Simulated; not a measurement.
Method: DFT PBE, scalar-relativistic, plane waves, PAW. All cells share a 420 eV cutoff and Γ-centred k meshes spaced about 0.3 Å⁻¹ or finer (0.25 for metals, 2π included). No spin polarisation.

A search over trial structures of LiZnF₃ gave this relaxed cell.

```
Li Zn F
1.0
     2.62069    1.51306    4.72480
    -2.62069    1.51306    4.72480
     0.00000   -3.02611    4.72480
Li Zn F
2 2 6
Direct
  0.75000 0.75000 0.75000
  0.25000 0.25000 0.25000
  0.50000 0.50000 0.50000
  0.00000 0.00000 0.00000
  0.10390 0.75000 0.39610
  0.75000 0.39610 0.10390
  0.60390 0.89610 0.25000
  0.39610 0.10390 0.75000
  0.89610 0.25000 0.60390
  0.25000 0.60390 0.89610
```

Wave vectors count in units of this cell's reciprocal vectors.

Question: Is it a true minimum?

Answer: No. The phonons on a 2×2×2 q mesh of the computed 10-atom cell go imaginary, to 132i cm⁻¹ at q = (0.00, 0.00, 0.00). With atoms moved at random and symmetry off, it falls by 6 meV/atom into R-3 (No. 148). Conventional cell: a = 5.193 Å, c = 14.348 Å. Around Li lie 3 F at 1.92 Å and 3 F at 2.31 Å; Zn on its first site is surrounded by 6 F at 2.07 Å; Zn on its second site is surrounded by 6 F at 2.07 Å; F has 1 Li at 1.92 Å, 2 Zn at 2.07 Å and 1 Li at 2.31 Å.

```cif
data_structure
_symmetry_space_group_name_H-M 'R-3:H'
_symmetry_Int_Tables_number 148
_cell_length_a 5.1931
_cell_length_b 5.1931
_cell_length_c 14.3484
_cell_angle_alpha 90.000
_cell_angle_beta 90.000
_cell_angle_gamma 120.000
_cell_volume 335.11
loop_
_atom_site_label
_atom_site_type_symbol
_atom_site_symmetry_multiplicity
_atom_site_Wyckoff_symbol
_atom_site_fract_x
_atom_site_fract_y
_atom_site_fract_z
_atom_site_occupancy
Li1 Li 6 c 0.66667 0.33333 0.03816 1
Zn1 Zn 3 b 0.33333 0.66667 0.16667 1
Zn2 Zn 3 a 0.00000 0.00000 0.00000 1
F1 F 18 f 0.02796 0.67819 0.07659 1
```

Wall time of the runs, where recorded: PBE cell relaxation (2 runs, 10 atoms), 11 to 38 s each on 1 to 4 threads; PBE phonon run, 14 min on 3 threads. They ran on Arm Neoverse V2. Launch command of the longest: `dft run input.yaml --threads 3 --pin off --max-ram 7680MiB --backend cpu --events-out ev --progress --plain --runs-dir out`. This isn't a like-for-like benchmark. The hosts were shared with other jobs. The program was a development build.
